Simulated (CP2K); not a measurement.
The system is TePt.

```
Pt Te
1.0
     3.55919    0.00000    0.00000
     0.00000    3.55919    0.00000
     0.00000    0.00000    3.55919
Pt Te
1 1
Direct
  0.00000 0.00000 0.00000
  0.50000 0.50000 0.50000
```

Measurements of this composition are mostly on another form, of space group No. 166.

Base run:

* Program: CP2K 2026.2
* Functional: PBEsol
* Potentials or basis: POTENTIAL_UZH Pt GTH-PBE-q18, Te GTH-PBE-q6; TZVP-MOLOPT-PBE-GTH basis
* Density cutoff: 9184 eV
* k mesh: 8 × 8 × 8
* Occupations: fermi-dirac, width 0.05 eV
* Spin: no spin polarisation

Its results: band gap on the k mesh none (metal or under the smearing width); pressure -12.7 GPa.

Problem. The run is repeated on the same cell with these changes: functional from PBEsol to RPBE. What comes out?

Solution. Band gap on the k mesh none (metal or under the smearing width); pressure -6.9 GPa.

RPBE binds less tightly than PBEsol, so the same cell stands under more pressure.

Caveats: the potentials were made for another functional, which shifts forces and pressure; the basis of atomic orbitals isn't converged, which shifts pressures, moduli and gaps.

Wall times with 2 atoms in the input: RPBE single point, 20 s; PBEsol single point, 21 s. They ran on one thread of Arm Neoverse V2. Launch command: `OMP_NUM_THREADS=1 cp2k.psmp -i tept_scf.inp -o tept_scf.out`. Each time covers all that its run computed. The hosts were shared with other jobs, which can slow a run.
